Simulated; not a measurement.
**EuCo2As2: what a change of scf.occupations.method, scf.occupations.width does**

All numbers are calculated (PBEsol, collinear spin, no spin-orbit coupling; PAW set soft_2, 420 eV, k-mesh 12×12×12), not measured. These are the settings of the reference run.

Cell:

```yaml
crystal:
  lattice:
    - [-1.97885, 1.97885, 5.10587]
    - [1.97885, -1.97885, 5.10587]
    - [1.97885, 1.97885, -5.10587]
  atoms:
    - { symbol: Eu, position: [0.00000, 0.00000, 0.00000] }
    - { symbol: Co, position: [0.75000, 0.25000, 0.50000] }
    - { symbol: Co, position: [0.25000, 0.75000, 0.50000] }
    - { symbol: As, position: [0.36531, 0.36531, 0.00000] }
    - { symbol: As, position: [0.63469, 0.63469, 0.00000] }
```

The reference run of this cell is solved again as a single point with these keys changed:

| key | reference run | changed run |
| --- | --- | --- |
| scf.occupations.method | gaussian | cold |
| scf.occupations.width | 0.05 | 0.2 |

Problem. How does the changed run end?

Solution. 

| quantity | reference run | changed run |
| --- | --- | --- |
| energy, changed less reference (meV an atom) | 0 | 3.1 |
| pressure (GPa) | 0.0 | -0.2 |
| largest force (eV/Å) | 0.00 | 0.00 |
| gap on the mesh (eV) | 0.00 | 0.00 |
| moment of the cell (μB) | 8.23 | 8.23 |

The energy moves by 3.1 meV an atom (0.02 eV for the cell). It took 29 iterations.

Caveats: the reference run: 4f shell without a U, which puts 4f levels too near the Fermi level; the reference run: open f or d shells may hold a state above the lowest; a single point, atoms not relaxed again.

Run times: of two timed runs behind this (inputs of 5 atoms), the shorter took 32 s of wall time and the longer 72 s, on 8 threads of Arm Neoverse V1. Of these: PBEsol cell relaxation, 72 s. Launch command: `dft run input.yaml --threads 8 --pin off --max-ram 14336MiB --backend cpu --events-out ev --progress --plain --runs-dir out`. The hosts were shared, so the times are rough. The program was a development build.
